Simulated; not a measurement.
# Is this InSF structure a true minimum?

The cell was found from a structure generator's guess, not taken from experiment.

These are results of DFT PBE+D3(BJ), scalar-relativistic, plane waves, PAW, not measurements. Cutoff 420 eV; k points 12×12×6 on the computed 3-atom cell (Γ-centred); Gaussian smearing, width 0.02 eV; no spin polarisation.

The cell below (3 atoms, space group P3m1 (No. 156)) is relaxed within its symmetry.

```
In S F
1.0
     3.72002    0.00000    0.00000
    -1.86001    3.22163    0.00000
     0.00000    0.00000    4.91266
In S F
1 1 1
Direct
  0.66667 0.33333 0.67687
  0.00000 0.00000 0.93419
  0.33333 0.66667 0.45315
```

For the test a repeat of it with 6 atoms (edges 3.72, 4.91, 6.44 Å) was strained at random (σ = 1.5 % a component), the atoms were moved at random (σ = 0.05 Å), and all was relaxed again on a coarse 4×4×2 mesh (in the run’s order of axes) with 0.10 eV smearing, with no symmetry imposed.

Task: What happens?

Result: It doesn't return. The energy falls by 18 meV/atom on that mesh, the volume changes by 4.5 %, and the end has space group Cm (No. 8) at a loose tolerance. Relaxed again on an 8×8×6 mesh with 0.02 eV smearing, the new structure lies 18 meV/atom below the first (mesh in the axes of the run's cell; the cell below is made exact in the group named). Space group Cm (No. 8), monoclinic, a = 7.075 Å, b = 3.539 Å, c = 4.918 Å, β = 93.0°. Around In lie 2 F at 2.23 Å and 3 S at 2.48–2.52 Å; S is surrounded by 3 In at 2.48–2.52 Å; around F lie 2 In at 2.23 Å.

```
In S F
1.0
     3.53767   -1.76967    0.00000
     3.53767    1.76967    0.00000
    -0.25720    0.00000    4.91144
In S F
1 1 1
Direct
  0.70499 0.70499 0.30683
  0.00549 0.00549 0.06737
  0.29001 0.29001 0.56158
```

Wall-clock times, where recorded: PBE+D3(BJ) single point (6 atoms), 13 s; PBE+D3(BJ) cell relaxation (3 runs, 3 to 6 atoms), 79 s to 5.1 min each. They ran on one thread of Intel Xeon at 2.5 GHz (Skylake/Cascade Lake). Launch command: `dft run input.yaml --threads 1 --pin off --max-ram 2560MiB --backend cpu --events-out ev --progress --plain --runs-dir out`. Each time covers all that its run computed. The hosts were shared, so the times are rough. The program was a development build.
